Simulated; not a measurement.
**Cs2AgInCl6: the band gap up the ladder of functionals**

The task here is to estimate one member of a computed series from the others.

The runs shown are made with an electronic-structure code. PAW datasets, plane waves. No spin polarisation. The prototype was imposed, so other structures may be more stable.

## The structure to begin with

The cell was relaxed beforehand with r2SCAN.

It is cubic, Fm-3m (No. 225); conventional cell a = 10.518 Å, 29.09 Å³ an atom. Cs has 12 Cl at 3.72 Å; Ag has 6 Cl at 2.72 Å; In has 6 Cl at 2.54 Å; Cl has 1 In at 2.54 Å and 1 Ag at 2.72 Å and 4 Cs at 3.72 Å.

Structure file:

```cif
data_structure
_symmetry_space_group_name_H-M 'P 1'
_symmetry_Int_Tables_number 1
_cell_length_a 7.4372
_cell_length_b 7.4372
_cell_length_c 7.4372
_cell_angle_alpha 60.000
_cell_angle_beta 60.000
_cell_angle_gamma 60.000
_cell_volume 290.88
loop_
_atom_site_label
_atom_site_type_symbol
_atom_site_fract_x
_atom_site_fract_y
_atom_site_fract_z
_atom_site_occupancy
Cs1 Cs 0.25000 0.25000 0.25000 1
Cs2 Cs 0.75000 0.75000 0.75000 1
Ag1 Ag 0.00000 0.00000 0.00000 1
In1 In 0.50000 0.50000 0.50000 1
Cl1 Cl 0.25866 0.74134 0.74134 1
Cl2 Cl 0.25866 0.74134 0.25866 1
Cl3 Cl 0.74134 0.25866 0.74134 1
Cl4 Cl 0.74134 0.25866 0.25866 1
Cl5 Cl 0.74134 0.74134 0.25866 1
Cl6 Cl 0.25866 0.25866 0.74134 1
```

Set-up of the first run:

input.yaml reads:

```yaml
crystal:
  lattice:
    - [0.0, 5.2588719734, 5.2588719734]
    - [5.2588719734, 0.0, 5.2588719734]
    - [5.2588719734, 5.2588719734, 0.0]
  atoms:
    - { symbol: Cs, position: [0.25, 0.25, 0.25] }
    - { symbol: Cs, position: [0.75, 0.75, 0.75] }
    - { symbol: Ag, position: [0.0, 0.0, 0.0] }
    - { symbol: In, position: [0.5, 0.5, 0.5] }
    - { symbol: Cl, position: [0.2586646655, 0.7413353345, 0.7413353345] }
    - { symbol: Cl, position: [0.2586646655, 0.7413353345, 0.2586646655] }
    - { symbol: Cl, position: [0.7413353345, 0.2586646655, 0.7413353345] }
    - { symbol: Cl, position: [0.7413353345, 0.2586646655, 0.2586646655] }
    - { symbol: Cl, position: [0.7413353345, 0.7413353345, 0.2586646655] }
    - { symbol: Cl, position: [0.2586646655, 0.2586646655, 0.7413353345] }
kpoints:
  mp_grid: { grid: [4, 4, 4] }
  band_path:
    path:
      - [[0.0, 0.0, 0.0], [0.5, 7.115430563072e-36, 0.5], [0.625, 0.25, 0.625]]
      - [[0.375, 0.375, 0.75], [0.0, 0.0, 0.0], [0.5, 0.5, 0.5], [0.5, 0.25, 0.75], [0.5, 7.115430563072e-36, 0.5]]
    npoints: 10
hamiltonian:
  xc: pbe
scf:
  occupations: { method: fermi_dirac, width: 0.02 }
  n_extra_bands: 6
output:
  forces: true
  stress: true
  eigenvalues: true
  write_density: true
  write_potential: true
  elf: true
  volumetric_format: npy
```

The run is started by

```bash
dft run input.yaml --threads 4 --pin off --max-ram 7372MiB --backend cpu --events-out ev --progress --plain --runs-dir out
```

Among the steps run: PBE band path; r2SCAN; HSE06; Single point with PBE+SOC; Single point with PBE0; LDA; Single point with DDH-PBE0; Single point with LC-ωPBE.

One table of the session follows, with a row left open; its other results are not shown here.

```
   level  gap (eV)
     PBE      1.05
  r2SCAN      1.61
   HSE06         ?
 PBE+SOC      1.03
    PBE0      3.12
     LDA      0.78
DDH-PBE0      3.29
 LC-ωPBE      7.51
```

**Question.** Estimate the row for HSE06.

As computed: gap (eV): 2.42. In the column «gap (eV)» it lies between r2SCAN (1.61) and PBE0 (3.12).

Meshes: PBE 4×4×4, r2SCAN 4×4×4, HSE06 4×4×4, PBE+SOC 4×4×4, PBE0 4×4×4, LDA 4×4×4, DDH-PBE0 4×4×4, LC-ωPBE 4×4×4.

In words: The gap runs from 0.78 eV (LDA) to 7.51 eV (LC-ωPBE). Against HSE06, PBE is short by 1.37 eV, at 44 % of it, and r2SCAN 66 %. PBE0 lies 0.70 eV above HSE06, which differs from it by screening the long-range exchange. The calculation is for fixed nuclei; the measurement holds lattice motion too.

To keep in mind: Warnings in the runs' records: stress scf threshold loose, stress exchange threshold loose.

Timing: 8 timed runs behind this (inputs of 10 atoms) needed 4.1 s to 5.8 min of wall time each (median 96 s), on 4 threads of Intel Xeon Platinum 8488C (Sapphire Rapids). Of these: LDA single point, 4.1 s; r2SCAN single point, 8.2 s; PBE band structure, 8.4 s; LC-wPBE single point, 2.7 min; HSE06 single point, 3.8 min; PBE0 single point, 4.2 min. This isn't a like-for-like benchmark. The hosts were shared, so the times are rough. The program was a development build.
